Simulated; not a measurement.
Al5Ni3Pt2: balancing the decomposition

Computed with an electronic-structure code, DFT PBE, scalar-relativistic, plane waves, PAW. All cells share a 420 eV cutoff and Γ-centred k meshes spaced at most about 0.3 Å⁻¹ (about 0.25 or finer for metals, 2π included). No spin polarisation.

Formation energies are uncorrected and refer to the elements' standard structures at the same level.

All energies are static (0 K, no zero-point motion). Spin–orbit coupling, which can matter for Pt, is left out.

A trial structure of Al5Ni3Pt2 (reached from: Ni/Pt ordered on a cell of AlNi; relaxed: space group P4/mmm (No. 123), a = 2.936 Å, c = 15.289 Å) has a formation energy of -0.752 eV/atom. At its composition the lowest mixture among the elements and 21 reference phases computed alike (others may be missing) consists of these:

```tsv
phase	source	ΔE_f (eV/atom)
AlNi (P4/mmm)	Materials Project	-0.653
AlPt (P2_13)	Materials Project	-1.033
```

Question: Write the balanced decomposition and find its energy per atom, per formula unit and per mole of formula units.

Answer: Balancing Al, Ni and Pt gives Al5Ni3Pt2 → 3 AlNi + 2 AlPt. The left side holds 10 atoms, and the products take 6/10 (AlNi) and 4/10 (AlPt) of them. The mixture therefore lies at 6/10 × (-0.653) + 4/10 × (-1.033) = -0.805 eV/atom. The reaction energy is -0.805 − (-0.752) = -0.053 eV/atom. Times 10 atoms that is -0.530 eV per Al5Ni3Pt2, and times 96.485 it is -51 kJ per mole of Al5Ni3Pt2. Decomposition is downhill, so the trial structure is unstable against this mixture.
